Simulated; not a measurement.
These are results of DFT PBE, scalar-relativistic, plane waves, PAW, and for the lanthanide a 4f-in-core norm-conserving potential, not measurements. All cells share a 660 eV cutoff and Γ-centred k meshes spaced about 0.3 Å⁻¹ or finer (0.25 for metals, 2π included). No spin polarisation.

All energies are static (0 K, no zero-point motion).

Compare these two cells of LiPr3N2, each relaxed at this level.

A.

```cif
data_structure
_symmetry_space_group_name_H-M 'Amm2'
_symmetry_Int_Tables_number 38
_cell_length_a 3.6192
_cell_length_b 8.7937
_cell_length_c 7.7827
_cell_angle_alpha 90.000
_cell_angle_beta 90.000
_cell_angle_gamma 90.000
_cell_volume 247.69
loop_
_atom_site_label
_atom_site_type_symbol
_atom_site_symmetry_multiplicity
_atom_site_Wyckoff_symbol
_atom_site_fract_x
_atom_site_fract_y
_atom_site_fract_z
_atom_site_occupancy
Li1 Li 2 b 0.50000 0.00000 0.20052 1
Pr1 Pr 2 b 0.50000 0.00000 0.82038 1
Pr2 Pr 4 d 0.00000 0.19925 0.48488 1
N1 N 2 b 0.50000 0.00000 0.48215 1
N2 N 2 a 0.00000 0.00000 0.02645 1
```

B.

```cif
data_structure
_symmetry_space_group_name_H-M 'I4/mmm'
_symmetry_Int_Tables_number 139
_cell_length_a 4.9195
_cell_length_b 4.9195
_cell_length_c 12.0323
_cell_angle_alpha 90.000
_cell_angle_beta 90.000
_cell_angle_gamma 90.000
_cell_volume 291.20
loop_
_atom_site_label
_atom_site_type_symbol
_atom_site_symmetry_multiplicity
_atom_site_Wyckoff_symbol
_atom_site_fract_x
_atom_site_fract_y
_atom_site_fract_z
_atom_site_occupancy
Li1 Li 2 a 0.00000 0.00000 0.00000 1
Pr1 Pr 4 d 0.00000 0.50000 0.25000 1
Pr2 Pr 2 b 0.50000 0.50000 0.00000 1
N1 N 4 e 0.50000 0.50000 0.19827 1
```

**Question.** Which would you expect to be lower, and how large is the difference?

**Answer.** B is lower, by 31 meV/atom. A has space group Amm2 (No. 38), 20.6 Å³/atom and no gap on its mesh; B has space group I4/mmm (No. 139), 24.3 Å³/atom and no gap. Counting N atoms around Li and Pr (those within 1.25 times the shortest such distance or 1.15 times the sum of covalent radii, 1.27 where that leaves under three; a plus sign parts nearer from farther groups; the shortest distance is added where it exceeds 1.18 times the sum of covalent radii; a slash parts the counts of unlike sites), A has Li 3, Pr 3 and B has Li 2+8 from 3.6 Å, Pr 2/4. The lower one is the more open, so pressure narrows the difference. In A, Li has 3 N at 2.19–2.26 Å, 1 Pr at 2.96 Å, 4 Pr at 3.35 Å, 4 Pr at 3.62 Å and 2 Li at 3.62 Å; around Pr on a site of symmetry mm2 lie 2 N at 2.42 Å, 1 N at 2.63 Å, 1 Li at 2.96 Å and 10 Pr at 3.45–3.63 Å; around N on its first site lie 1 Li at 2.19 Å and 5 Pr at 2.52–2.63 Å; 2 more sites not described. In B, Li is surrounded by 4 Pr at 3.48 Å, 2 N at 3.63 Å and 8 Pr at 3.89 Å; Pr on a site of symmetry -4m2 is surrounded by 4 N at 2.54 Å, 4 Pr at 3.48 Å, 4 Li at 3.89 Å and 4 Pr at 3.89 Å; around N lie 1 Pr at 2.39 Å, 4 Pr at 2.54 Å and 1 Li at 3.63 Å; 1 more site not described. Both come from trial cells of a structure search, whose lowest cell (P-3m1, 23.5 Å³/atom) lies 113 meV/atom below the lower of the two.

The zero gap of Amm2 may come from the functional, which often closes small gaps, or the cell may be a true semimetal. Cells relaxed within their symmetry can be saddle points. Some structure types and database cells were kept out of the candidates from the start, so a known form may be missing.

The lanthanide is trivalent by construction, without f bands, f moments or other valences.

Run times: 3 of the runs behind this (PBE cell relaxation; inputs of 6 atoms) took 5.4 to 8.2 min of wall time each, on one thread of Intel Xeon Platinum 8175M (Skylake/Cascade Lake). Launch command: `dft run input.yaml --threads 1 --pin off --max-ram 2816MiB --backend cpu --events-out ev --progress --plain --runs-dir out`. The hosts were shared, and the program was a development build.
